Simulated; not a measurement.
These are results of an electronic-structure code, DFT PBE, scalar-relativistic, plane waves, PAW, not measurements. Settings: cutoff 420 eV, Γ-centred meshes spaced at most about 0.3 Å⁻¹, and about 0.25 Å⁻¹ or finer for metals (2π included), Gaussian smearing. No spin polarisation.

These are static total energies at zero pressure.

Question: Order these relaxed structures of BiTe5 by energy, lowest first, with the energy over the lowest of them.
A.

```cif
data_structure
_symmetry_space_group_name_H-M 'P-62m'
_symmetry_Int_Tables_number 189
_cell_length_a 7.0269
_cell_length_b 7.0269
_cell_length_c 4.4684
_cell_angle_alpha 90.000
_cell_angle_beta 90.000
_cell_angle_gamma 120.000
_cell_volume 191.08
loop_
_atom_site_label
_atom_site_type_symbol
_atom_site_symmetry_multiplicity
_atom_site_Wyckoff_symbol
_atom_site_fract_x
_atom_site_fract_y
_atom_site_fract_z
_atom_site_occupancy
Bi1 Bi 1 b 0.00000 0.00000 0.50000 1
Te1 Te 3 f 0.00000 0.33519 0.00000 1
Te2 Te 2 d 0.66667 0.33333 0.50000 1
```

B.

```cif
data_structure
_symmetry_space_group_name_H-M 'P4/mmm'
_symmetry_Int_Tables_number 123
_cell_length_a 7.2853
_cell_length_b 7.2853
_cell_length_c 5.8945
_cell_angle_alpha 90.000
_cell_angle_beta 90.000
_cell_angle_gamma 90.000
_cell_volume 312.85
loop_
_atom_site_label
_atom_site_type_symbol
_atom_site_symmetry_multiplicity
_atom_site_Wyckoff_symbol
_atom_site_fract_x
_atom_site_fract_y
_atom_site_fract_z
_atom_site_occupancy
Bi1 Bi 1 d 0.50000 0.50000 0.50000 1
Te1 Te 4 l 0.72804 0.00000 0.00000 1
Te2 Te 1 c 0.50000 0.50000 0.00000 1
```

C.

```cif
data_structure
_symmetry_space_group_name_H-M 'P6/mmm'
_symmetry_Int_Tables_number 191
_cell_length_a 6.2191
_cell_length_b 6.2191
_cell_length_c 5.7523
_cell_angle_alpha 90.000
_cell_angle_beta 90.000
_cell_angle_gamma 120.000
_cell_volume 192.67
loop_
_atom_site_label
_atom_site_type_symbol
_atom_site_symmetry_multiplicity
_atom_site_Wyckoff_symbol
_atom_site_fract_x
_atom_site_fract_y
_atom_site_fract_z
_atom_site_occupancy
Bi1 Bi 1 a 0.00000 0.00000 0.00000 1
Te1 Te 3 g 0.00000 0.50000 0.50000 1
Te2 Te 2 c 0.33333 0.66667 0.00000 1
```

D.

```cif
data_structure
_symmetry_space_group_name_H-M 'F-43m'
_symmetry_Int_Tables_number 216
_cell_length_a 9.0028
_cell_length_b 9.0028
_cell_length_c 9.0028
_cell_angle_alpha 90.000
_cell_angle_beta 90.000
_cell_angle_gamma 90.000
_cell_volume 729.67
loop_
_atom_site_label
_atom_site_type_symbol
_atom_site_symmetry_multiplicity
_atom_site_Wyckoff_symbol
_atom_site_fract_x
_atom_site_fract_y
_atom_site_fract_z
_atom_site_occupancy
Bi1 Bi 4 a 0.00000 0.00000 0.00000 1
Te1 Te 4 c 0.25000 0.25000 0.25000 1
Te2 Te 16 e 0.62461 0.12461 0.12461 1
```

E.

```cif
data_structure
_symmetry_space_group_name_H-M 'P4/mmm'
_symmetry_Int_Tables_number 123
_cell_length_a 3.9020
_cell_length_b 3.9020
_cell_length_c 11.5999
_cell_angle_alpha 90.000
_cell_angle_beta 90.000
_cell_angle_gamma 90.000
_cell_volume 176.61
loop_
_atom_site_label
_atom_site_type_symbol
_atom_site_symmetry_multiplicity
_atom_site_Wyckoff_symbol
_atom_site_fract_x
_atom_site_fract_y
_atom_site_fract_z
_atom_site_occupancy
Bi1 Bi 1 c 0.50000 0.50000 0.00000 1
Te1 Te 2 h 0.50000 0.50000 0.34393 1
Te2 Te 2 g 0.00000 0.00000 0.16195 1
Te3 Te 1 b 0.00000 0.00000 0.50000 1
```

Answer: A (0 meV/atom), E (100 meV/atom), B (306 meV/atom), C (331 meV/atom), D (367 meV/atom). Forms: A P-62m; E P4/mmm; B P4/mmm; C CaCu5 type, P6/mmm; D F-43m. Counting Te atoms around Bi (those within 1.25 times the shortest such distance or 1.15 times the sum of covalent radii; a plus sign parts nearer from farther groups; the shortest distance is added where it exceeds 1.18 times the sum of covalent radii): A has Bi 6+6; E has Bi 8+2; B has Bi 2; C has Bi 6+12 from 3.6 Å; D has Bi 16 from 3.7 Å. B holds Te–Te units of three or more atoms (shortest 2.80 Å) (bonds between like non-metal atoms; other contacts aren't counted). All come from invented guesses. Even the lowest of the cells shown lies +0.13 eV/atom against the elements.

The k mesh leaves some 4 meV/atom of noise in the energy of each metallic cell. No dispersion correction is applied, so the spacing and binding between layers, chains or molecules are poorly described (P4/mmm at 52.1 Å³/atom), and this can change margins and order among such cells. Spin–orbit coupling, which can matter for Bi and Te, is left out. In P-62m, P4/mmm at 29.4 Å³/atom, P4/mmm at 52.1 Å³/atom, P6/mmm, F-43m an odd number of electrons in the primitive cell allows no gap without spin; a larger cell or a magnetic state could open one. Cells relaxed within their symmetry can be saddle points. Some types were kept out of the candidates beforehand, so the set may lack a known form.
